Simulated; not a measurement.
Theory: DFT PBE, scalar-relativistic, plane waves, PAW. Settings: cutoff 420 eV, Γ-centred meshes spaced at most about 0.3 Å⁻¹, and about 0.25 Å⁻¹ or finer for metals (2π included), Gaussian smearing. No spin polarisation.

These are static total energies at zero pressure.

**Question.** Order these relaxed structures of ScTa2 by energy, lowest first, with the energy over the lowest of them.
A.

```xyz
3
Lattice="4.8553 0.0000 0.0000 -2.4277 4.2048 0.0000 0.0000 0.0000 2.9259" Properties=species:S:1:pos:R:3 pbc="T T T"
Sc    0.0000    0.0000    0.0000
Ta    2.4277    1.4016    1.4629
Ta    0.0000    2.8032    1.4629
```

B.

```xyz
6
Lattice="4.8384 0.0000 0.0000 -2.4192 4.1902 0.0000 0.0000 0.0000 5.7371" Properties=species:S:1:pos:R:3 pbc="T T T"
Sc    0.0000    2.7934    1.4343
Sc    2.4192    1.3967    4.3029
Ta    0.0000    0.0000    0.0000
Ta    2.4192    1.3967    1.4343
Ta    0.0000    2.7934    4.3029
Ta    0.0000    0.0000    2.8686
```

**Answer.** A (0 meV/atom), B (146 meV/atom). Forms: A P6/mmm; B Ni2In type, P6_3/mmc. Counting all near atoms (those within 1.25 times the shortest distance at each site; a slash parts the counts of unlike sites): A has Sc 14, Ta 11; B has Sc 11, Ta 11/14. Both come from invented guesses. Shaken at random and relaxed again, A came back. Even the lowest of the cells shown lies +0.17 eV/atom against the elements.

These runs have no spin–orbit coupling, which can matter for Ta. Cells without such a test can be saddle points. Some types were kept out of the candidates beforehand, so the set may lack a known form.
